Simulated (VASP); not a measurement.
# CdO (P6_3mc) in VASP: settings compared

The runs below take CdO through relaxation of cell and atoms, single point, with LDA, HSE06, PBE0.

Everything below comes from runs of VASP 6.6.1. Logs are shortened: lines on timing, memory, paths and dates and some standing lists are left out, and cuts for length are marked.

## (1) The crystal as given

It takes space group P6_3mc (No. 186, hexagonal). Conventional cell: a = 3.600 Å, b = 3.600 Å, c = 5.600 Å, α = 90.00°, β = 90.00°, γ = 120.00°. Around Cd (site symmetry 3m) lie 4 O at 2.13 to 2.18 Å. Around O (site symmetry 3m) lie 4 Cd at 2.13 to 2.18 Å.

Measurements of this composition are mostly on another form, of space group No. 225.

## (2) Relaxation of cell and atoms, LDA

Input file INCAR:

```
PREC = Accurate ; ENCUT = 600
EDIFF = 1E-6 ; ISMEAR = -1
SIGMA = 0.05 ; LREAL = False
LASPH = True ; NELM = 100
ALGO = Normal ; ISIF = 3
LWAVE = False ; LCHARG = False
IBRION = 2 ; NSW = 40
EDIFFG = -0.005
```

Input file KPOINTS:

```
Automatic mesh
0
Gamma
  8 8 5
```

Input file POSCAR:

```
CdO
1.0
    3.6000000000      0.0000000000      0.0000000000
   -1.8000000000      3.1176914536      0.0000000000
    0.0000000000      0.0000000000      5.6000000000
Cd O
2 2
Direct
    0.3333333333      0.6666666667      0.0000000000
    0.6666666667      0.3333333333      0.5000000000
    0.3333333333      0.6666666667      0.3800000000
    0.6666666667      0.3333333333      0.8800000000
```

Potentials or basis: VASP PAW LDA potentials, release 64 (Cd, O).

Launch:

```console
cat potpaw_LDA.64/Cd/POTCAR potpaw_LDA.64/O/POTCAR > POTCAR
mpirun -np 1 vasp_std > vasp.out
```

OUTCAR:

```text
PREC = Accurate
   ENCUT = 600
   EDIFF = 1E-6
   ISMEAR = -1
   LREAL = False
   LASPH = True
   NELM = 100
   ISIF = 3
   IBRION = 2
   NSW = 40
   EDIFFG = -0.005

 ion  position               nearest neighbor table
   1  0.333  0.667  0.000-   3 2.13   4 2.18   4 2.18   4 2.18   2 3.49   2 3.49   2 3.49   2 3.49
                             2 3.49   2 3.49
   2  0.667  0.333  0.500-   4 2.13   3 2.18   3 2.18   3 2.18   1 3.49   1 3.49   1 3.49   1 3.49
                             1 3.49   1 3.49
   3  0.333  0.667  0.380-   1 2.13   2 2.18   2 2.18   2 2.18
   4  0.667  0.333  0.880-   2 2.13   1 2.18   1 2.18   1 2.18

  LATTYP: Found a hexagonal cell.
 ALAT       =     3.6000000000
 C/A-ratio  =     1.5555555556

  Lattice vectors:

 A1 = (   3.6000000000,   0.0000000000,   0.0000000000)
 A2 = (  -1.8000000000,   3.1176914536,   0.0000000000)
 A3 = (   0.0000000000,   0.0000000000,   5.6000000000)

Analysis of symmetry for initial positions (statically):
=====================================================================
 Subroutine PRICEL returns:
 Original cell was already a primitive cell.

 Routine SETGRP: Setting up the symmetry group for a
 hexagonal supercell.

 Subroutine GETGRP returns: Found 12 space group operations
 (whereof  6 operations were pure point group operations)
 out of a pool of 24 trial point group operations.

The static configuration has the point symmetry C_3v.
 The point group associated with its full space group is C_6v.

Analysis of symmetry for dynamics (positions and initial velocities):
=====================================================================
 Subroutine PRICEL returns:
 Original cell was already a primitive cell.

 Routine SETGRP: Setting up the symmetry group for a
 hexagonal supercell.

 Subroutine GETGRP returns: Found 12 space group operations
 (whereof  6 operations were pure point group operations)
 out of a pool of 24 trial point group operations.

The dynamic configuration has the point symmetry C_3v.
 The point group associated with its full space group is C_6v.

 Subroutine INISYM returns: Found 12 space group operations
 (whereof  6 operations are pure point group operations),
 and found     1 'primitive' translations

----------------------------------------------------------------------------------------

                                     Primitive cell

  volume of cell :      62.8527

  direct lattice vectors                    reciprocal lattice vectors
     3.600000000  0.000000000  0.000000000     0.277777778  0.160375075  0.000000000
    -1.800000000  3.117691454  0.000000000     0.000000000  0.320750150  0.000000000
     0.000000000  0.000000000  5.600000000     0.000000000  0.000000000  0.178571429

  length of vectors
     3.600000000  3.600000000  5.600000000     0.320750150  0.320750150  0.178571429

  position of ions in fractional coordinates (direct lattice)
     0.333333333  0.666666667  0.000000000
     0.666666667  0.333333333  0.500000000
     0.333333333  0.666666667  0.380000000
     0.666666667  0.333333333  0.880000000

  ion indices of the primitive-cell ions
   primitive index   ion index
                 1           1
                 2           2
                 3           3
                 4           4

----------------------------------------------------------------------------------------

 KPOINTS: Automatic mesh

Automatic generation of k-mesh.
 Grid dimensions read from file:
 generate k-points for:    8    8    5

 Generating k-lattice:

  Cartesian coordinates                     Fractional coordinates (reciprocal lattice)
     0.034722222  0.020046884  0.000000000     0.125000000 -0.000000000  0.000000000
     0.000000000  0.040093769  0.000000000     0.000000000  0.125000000  0.000000000
     0.000000000  0.000000000  0.035714286     0.000000000  0.000000000  0.200000000

  Length of vectors
     0.040093769  0.040093769  0.035714286

  Shift w.r.t. Gamma in fractional coordinates (k-lattice)
     0.000000000  0.000000000  0.000000000

 Subroutine IBZKPT returns following result:
 ===========================================

 Found     30 irreducible k-points:

 Following reciprocal coordinates:
            Coordinates               Weight
  0.000000  0.000000  0.000000      1.000000
  0.125000 -0.000000  0.000000      6.000000
  0.250000 -0.000000  0.000000      6.000000
  0.375000 -0.000000  0.000000      6.000000
  0.500000 -0.000000  0.000000      3.000000
  0.125000  0.125000  0.000000      6.000000
[... 16 lines left out ...]
  0.250000 -0.000000  0.400000     12.000000
  0.375000 -0.000000  0.400000     12.000000
 [... further k-points ...]
   k-points           NKPTS =     30   k-points in BZ     NKDIM =     30   number of bands    NBANDS=     22
   number of dos      NEDOS =    301   number of ions     NIONS =      4
   total plane-waves  NPLWV =  43200
   dimension x,y,z NGX =    30 NGY =   30 NGZ =   48
   dimension x,y,z NGXF=    60 NGYF=   60 NGZF=   96
   ions per type =               2   2
   NGX,Y,Z   is equivalent  to a cutoff of  13.85, 13.85, 14.25 a.u.
   NGXF,Y,Z  is equivalent  to a cutoff of  27.71, 27.71, 28.50 a.u.
 SYSTEM =  unknown system
   PREC   = accura    normal or accurate (medium, high low for compatibility)
   ISTART =      0    job   : 0-new  1-cont  2-samecut
   ICHARG =      2    charge: 1-file 2-atom 10-const
   ISPIN  =      1    spin polarized calculation?
   LNONCOLLINEAR =      F non collinear calculations
   LSORBIT =      F    spin-orbit coupling
   LASPH  =      T    aspherical Exc in radial PAW
   ENCUT  =  600.0 eV  44.10 Ry    6.64 a.u.   7.19  7.19 11.18*2*pi/ulx,y,z
   NELM   =    100;   NELMIN=  2; NELMDL= -5     # of ELM steps
   EDIFF  = 0.1E-05   stopping-criterion for ELM
   LREAL  =      F    real-space projection
   EDIFFG = -.5E-02   stopping-criterion for IOM
   NSW    =     40    number of steps for IOM
   IBRION =      2    ionic relax: 0-MD 1-quasi-New 2-CG
   NFREE  =      1    steps in history (QN), initial steepest desc. (CG)
   ISIF   =      3    stress and relaxation
   ISYM   =      2    0-nonsym 1-usesym 2-fastsym
   POTIM  = 0.5000    time-step for ionic-motion
   TEBEG  =    0.0;   TEEND  =   0.0 temperature during run
   PSTRESS=    0.0 pullay stress
   NELECT =      36.0000    total number of electrons
   NUPDOWN=      -1.0000    fix difference up-down
   EMIN   =  10.00;   EMAX   =-10.00  energy-range for DOS
   EFERMI =   0.00;   METHOD = LEGACY
   ISMEAR =    -1;   SIGMA  =   0.05  broadening in eV -4-tet -1-fermi 0-gaus
   EFERMI_NEDOS =   21; number of points for ismear=-14 and -15
   IALGO  =     38    algorithm
   IMIX   =      4    mixing-type and parameters
     AMIX     =   0.40;   BMIX     =  1.00
     AMIX_MAG =   1.60;   BMIX_MAG =  1.00
  volume/ion in A,a.u.               =      15.71       106.04
  Fermi-wavevector in a.u.,A,eV,Ry     =   1.359569  2.569212 25.149371  1.848427
  Thomas-Fermi vector in A             =   2.486305
   LORBIT       =      0    0 simple, 1 ext, 2 COOP (PROOUT), +10 PAW based schemes
   GGA     = CA    functional components
   LHFCALC =     F    Hartree Fock is set to
   AEXX    =    0.0000 exact exchange contribution
   IVDW    =     0    specifies the selected vdW correction
   LEPSILON=     F    determine dielectric tensor
   LRPA    =     F    only Hartree local field effects (RPA)
 conjugate gradient relaxation of ions
 non-spin polarized calculation
  energy-cutoff  :      600.00
  volume of cell :       62.85
 maximum number of plane-waves:      2117
 NGX is ok and might be reduce to    30
   NGX = 15   NGY = 15   NGZ = 23

--------------------------------------- Ionic step        1  -------------------------------------------

 number of electron      35.9999995 magnetization

 Free energy of the ion-electron system (eV)
  ---------------------------------------------------
  ext. energy  EPLUGINS =         0.00000000
  ---------------------------------------------------
  free energy    TOTEN  =       -18.35577678 eV

  energy without entropy =      -18.35452686  energy(sigma->0) =      -18.35515182

------------------------ aborting loop because EDIFF is reached ----------------------------------------

  FORCE on cell =-STRESS in cart. coord.  units (eV):
  Direction    XX          YY          ZZ          XY          YZ          ZX
  --------------------------------------------------------------------------------------
  -------------------------------------------------------------------------------------
  Total       -0.6527633     -0.6527633      1.5225402      0.0000000      0.0000000      0.0000000
  in kB      -16.6395915    -16.6395915     38.8110756      0.0000000      0.0000000      0.0000000
  external PRESSURE =       1.8439642 kB  Pullay stress =       0.0000000 kB
[... 95 lines left out ...]
  FREE ENERGIE OF THE ION-ELECTRON SYSTEM (eV)
  ---------------------------------------------------
  free  energy   TOTEN  =       -18.3796024483 eV

  energy  without entropy=      -18.3784325312  energy(sigma->0) =      -18.37901749

[... ionic steps 4 to 10 ...]

--------------------------------------- Ionic step       11  -------------------------------------------

 number of electron      35.9999991 magnetization

------------------------ aborting loop because EDIFF is reached ----------------------------------------
[... 71 lines left out ...]
--------------------------------------- Ionic step       13  -------------------------------------------

 number of electron      35.9999992 magnetization

 Free energy of the ion-electron system (eV)
  ---------------------------------------------------
  ext. energy  EPLUGINS =         0.00000000
  ---------------------------------------------------
  free energy    TOTEN  =       -18.38080970 eV

  energy without entropy =      -18.37966791  energy(sigma->0) =      -18.38023880

 E-fermi :   0.4779     XC(G=0): -10.9086

 val. band max:        0.4130004898   @ k =   0.0000   0.0000   0.0000
 cond. band min:       1.1114570060   @ k =   0.0000   0.0000   0.2000
 fundamental gap:      0.6984565162
 Fermi energy:         0.4778909559

 k-point     1 :       0.0000    0.0000    0.0000
  band No.  band energies     occupation
      1     -16.4638      2.00000
      2     -16.1151      2.00000
      3      -6.7504      2.00000
      4      -6.7504      2.00000
      5      -6.5945      2.00000
      6      -6.5764      2.00000
[... 589 lines left out ...]
     21       7.4854      0.00000
     22       7.8457      0.00000

 [... further k-points ...]

------------------------ aborting loop because EDIFF is reached ----------------------------------------

  FORCE on cell =-STRESS in cart. coord.  units (eV):
  Direction    XX          YY          ZZ          XY          YZ          ZX
  --------------------------------------------------------------------------------------
  -------------------------------------------------------------------------------------
  Total       -0.0097964     -0.0097964     -0.0102249      0.0000000     -0.0000000      0.0000000
  in kB       -0.2501517     -0.2501517     -0.2610931      0.0000000     -0.0000000      0.0000000
  external PRESSURE =      -0.2537989 kB  Pullay stress =       0.0000000 kB
[... 19 lines left out ...]
  FREE ENERGIE OF THE ION-ELECTRON SYSTEM (eV)
  ---------------------------------------------------
  free  energy   TOTEN  =       -18.3808096986 eV

  energy  without entropy=      -18.3796679105  energy(sigma->0) =      -18.38023880

 reached required accuracy - stopping structural energy minimisation
```

Run time: 2.4 min. Hardware: 1 thread of AMD EPYC 9R45 (Zen 5), shared host; peak memory 0.16 GiB.

Results:

```
Free energy                            : -18.3808 eV
Relaxed volume                         : 15.69 Å³/atom
Relaxed cell                           : a = 3.601 Å, b = 3.601 Å, c = 5.587 Å, α = 90.00°, β = 90.00°, γ = 120.00°
Space group after relaxing (to 0.05 Å) : P6_3mc (No. 186)
Energy gained by relaxing              : 6.3 meV/atom
Ionic steps                            : 13
Pressure after relaxing                : 0.0 GPa
Band gap on the k mesh                 : none (metal or under the smearing width)
```

Step by step:
| step | energy change (eV) | largest force (eV/Å) | pressure (GPa) | volume (Å³) |
| --- | --- | --- | --- | --- |
| 1 | 0.0000 | 0.4218 | 0.18 | 62.85 |
| 2 | -0.0191 | 0.1344 | -0.21 | 63.00 |
| 3 | -0.0238 | 0.0166 | -0.21 | 62.96 |
| 4 | -0.0238 | 0.0241 | -0.19 | 62.96 |
| 5 | -0.0240 | 0.0218 | 0.10 | 62.79 |
| 6 | -0.0240 | 0.0211 | 0.09 | 62.79 |
| 7 | -0.0241 | 0.0161 | 0.08 | 62.80 |
| 8 | -0.0245 | 0.0001 | 0.01 | 62.82 |
| 9 | -0.0247 | 0.0288 | -0.13 | 62.85 |
| 10 | -0.0247 | 0.0259 | -0.11 | 62.84 |
| 11 | -0.0249 | 0.0187 | -0.11 | 62.81 |
| 12 | -0.0250 | 0.0039 | -0.08 | 62.75 |
| 13 | -0.0250 | 0.0014 | -0.03 | 62.74 |

Final structure:
```xyz
4
Lattice="3.6011 0.0000 0.0000 -1.8006 3.1187 0.0000 0.0000 0.0000 5.5868" Properties=species:S:1:pos:R:3 pbc="T T T"
Cd    0.0000    2.0791    5.5526
Cd    1.8006    1.0396    2.7592
O     0.0000    2.0791    2.1572
O     1.8006    1.0396    4.9507
```

(Continued in part 2 of 2.)
